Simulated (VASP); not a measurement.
# Sc: nudged elastic band

Sc, defect, 17 atoms in the cell. PBE, nudged elastic band; PAW potentials Sc_sv (PBE set).

Path: a Sc atom hops into a neighbouring Sc vacancy; Moving images: 1.

## Input

INCAR.step1:
```
SYSTEM = Sc
ALGO     = Normal         ! electronic algorithm
EDIFF    = 1E-6           ! SCF threshold, eV
EDIFFG   = -0.02          ! ionic threshold
ENCUT    = 250            ! plane-wave cutoff, eV
IBRION   = 2              ! ionic algorithm
ISIF     = 2              ! what is computed and relaxed
ISMEAR   = 1              ! smearing method
KPAR     = 8            
LASPH    = .True.         ! aspherical terms in the spheres
LCHARG   = .False.        ! write CHGCAR
LREAL    = .False.        ! projectors in reciprocal space
LWAVE    = .False.        ! write WAVECAR
NELM     = 100            ! most SCF steps
NSW      = 100            ! ionic steps
POTIM    = 0.5            ! step
PREC     = Normal         ! precision mode
SIGMA    = 0.1            ! smearing width, eV
```

INCAR.step3, as INCAR.step1 but for:
```
- EDIFFG = -0.02
- IBRION = 2
- ISIF = 2
- POTIM = 0.5
+ EDIFFG = -0.05
+ IBRION = 1
+ IMAGES = 1
+ POTIM = 0.3
+ SPRING = -5
```

KPOINTS:
```
k-points
0
Gamma
  5 3 2
```

00/POSCAR:
```
Sc
1.0
    4.4040490344     -2.5002670000      0.0000000000
    8.8080980688      5.0005340000      0.0000000000
   -0.0104269014      0.0000000000      9.6021578460
Sc
17
Direct
    0.6655563430      0.3362922003      0.3243298870
    0.6659272230      0.3361583060      0.6762650932
    0.6613225395      0.8379424984      0.0000347577
    0.6678771933      0.8306995080      0.3352257121
    0.6676402215      0.8308729430      0.6646779793
    0.0067482112      0.9907349891      0.1671513064
    0.9937617680      0.0071157448      0.4998751168
    0.0071775960      0.9904041512      0.8326675431
    0.9886243926      0.5138500133      0.1801416782
    0.0077628197      0.4930367478      0.4999224563
    0.9883868731      0.5142100927      0.8196118521
    0.3425410405      0.1592167328      0.3339633658
    0.3425961431      0.1593661305      0.6655833364
    0.2889864385      0.2017121536      0.9996127369
    0.3277471292      0.6727444309      0.3363202057
    0.3279185960      0.6725120339      0.6631897520
    0.3826594718      0.6197483236      0.9997965543
```

01/POSCAR:
```
Sc
1.0
    4.4040490344     -2.5002670000      0.0000000000
    8.8080980688      5.0005340000      0.0000000000
   -0.0104269014      0.0000000000      9.6021578460
Sc
17
Direct
    0.6516711689      0.3335575112      0.3292777694
    0.6518833213      0.3335658598      0.6710551673
    0.6295218770      0.8541922553      0.0000227699
    0.6601687052      0.8241893978      0.3359218487
    0.6601375807      0.8241589323      0.6640829289
   -0.0006288790      0.9833572880      0.1736737412
    0.9831900892      0.0021341861      0.4998801831
   -0.0005334498      0.9833725104      0.8261670510
    0.9809129220      0.5068186751      0.1736413855
   -0.0028093436      0.4880557385      0.4999278460
    0.9810099058      0.5068323073      0.8261345166
    0.3284968530      0.1566248162      0.3287530012
    0.3287104530      0.1566316050      0.6705304926
    0.4901898395      0.2450956413      0.9999044573
    0.3202437544      0.6660303468      0.3357250997
    0.3202110032      0.6660014377      0.6638861987
    0.3508581992      0.6359984909      0.9997848762
```

02/POSCAR:
```
Sc
1.0
    4.4040490344     -2.5002670000      0.0000000000
    8.8080980688      5.0005340000      0.0000000000
   -0.0104269014      0.0000000000      9.6021578460
Sc
17
Direct
    0.6377859948      0.3308228221      0.3342256519
    0.6378394195      0.3309734135      0.6658452414
    0.5977212144      0.8704420122      0.0000107820
    0.6524602171      0.8176792877      0.3366179852
    0.6526349399      0.8174449217      0.6634878784
   -0.0080059691      0.9759795869      0.1801961759
    0.9726184103     -0.0028473726      0.4998852494
   -0.0082444957      0.9763408696      0.8196665590
    0.9732014515      0.4997873369      0.1671410929
   -0.0133815069      0.4830747293      0.4999332357
    0.9736329385      0.4994545219      0.8326571811
    0.3144526656      0.1540328996      0.3235426366
    0.3148247630      0.1538970796      0.6754776488
    0.6913932405      0.2884791290      1.0001961776
    0.3127403795      0.6593162627      0.3351299937
    0.3125034105      0.6594908416      0.6645826455
    0.3190569265      0.6522486583      0.9997731981
```

POSCAR.step1:
```
Sc
1.0
    4.4040490344     -2.5002670000      0.0000000000
    8.8080980688      5.0005340000      0.0000000000
   -0.0104269014      0.0000000000      9.6021578460
Sc
17
Direct
    0.6667660000      0.3333830000      0.3349640000
    0.6667660000      0.3333830000      0.6682973333
    0.6667660000      0.8333830000      0.0016306667
    0.6667660000      0.8333830000      0.3349640000
    0.6667660000      0.8333830000      0.6682973333
    0.0000000000      0.0000000000      0.1666666667
    0.0000000000      0.0000000000      0.5000000000
    0.0000000000      0.0000000000      0.8333333333
    0.0000000000      0.5000000000      0.1666666667
    0.0000000000      0.5000000000      0.5000000000
    0.0000000000      0.5000000000      0.8333333333
    0.3332340000      0.1666170000      0.3317026667
    0.3332340000      0.1666170000      0.6650360000
    0.3332340000      0.1666170000      0.9983693333
    0.3332340000      0.6666170000      0.3317026667
    0.3332340000      0.6666170000      0.6650360000
    0.3332340000      0.6666170000      0.9983693333
```

POSCAR.step2:
```
Sc
1.0
    4.4040490344     -2.5002670000      0.0000000000
    8.8080980688      5.0005340000      0.0000000000
   -0.0104269014      0.0000000000      9.6021578460
Sc
17
Direct
    0.6667660000      0.3333830000      0.3349640000
    0.6667660000      0.3333830000      0.6682973333
    0.6667660000      0.8333830000      0.0016306667
    0.6667660000      0.8333830000      0.3349640000
    0.6667660000      0.8333830000      0.6682973333
    0.0000000000      0.0000000000      0.1666666667
    0.0000000000      0.0000000000      0.5000000000
    0.0000000000      0.0000000000      0.8333333333
    0.0000000000      0.5000000000      0.1666666667
    0.0000000000      0.5000000000      0.5000000000
    0.0000000000      0.5000000000      0.8333333333
    0.3332340000      0.1666170000      0.3317026667
    0.3332340000      0.1666170000      0.6650360000
   -0.3332340000      0.3333830000      1.0016306667
    0.3332340000      0.6666170000      0.3317026667
    0.3332340000      0.6666170000      0.6650360000
    0.3332340000      0.6666170000      0.9983693333
```

Commands (each step's output is kept before the next begins):
```
cat potpaw_PBE.64/Sc_sv/POTCAR > POTCAR
cp INCAR.step1 INCAR
cp POSCAR.step1 POSCAR
mpirun -np 8 vasp_std > vasp.out
cp POSCAR.step2 POSCAR
mpirun -np 8 vasp_std > vasp.out
# 00 and 02 hold the relaxed ends, the second shifted as a whole so that the mean position stays; the images between are interpolated (pair-distance (IDPP))
cp INCAR.step3 INCAR
mpirun -np 8 vasp_std > vasp.out
```

## Result

- Barrier (eV): 0.153
- Barrier of the reverse step (eV): 0.153
- Energy of the second end over the first (eV): 0.000
- Top of the path (share of its length): 0.50
- Length of the path (Å): 2.78
- Steps of the band: 5
- Ionic steps, all stages: 29
- Electronic steps, all stages: 336

Energy along the relaxed band:

| Image | Distance along the path (Å) | Energy above the first end (eV) | Slope along the path (eV/Å) | Largest force across the path (eV/Å) |
|---|---|---|---|---|
| 0 | 0.000 | 0.000 | relaxed end |  |
| 1 | 1.389 | 0.153 | 0.000 | 0.037 |
| 2 | 2.779 | 0.000 | relaxed end |  |

The cell is Sc (18 atoms) with one Sc atom missing.

The two ends have the same energy within 0.01 eV.

Limits: the cell holds 17 atoms, so the vacancy or interstitial meets its own images and the barrier isn't that of a lone defect; the middle image stays on the straight, symmetric line between the sites; a way around it wasn't tried; a single image in the middle can't show two humps with a dip between them, and says nothing of the springs.

VASP 6.6.1 took 1214 s on 8 cores (Intel Xeon Platinum 8259CL @ 2.50GHz (Skylake/Cascade Lake)), a shared host.
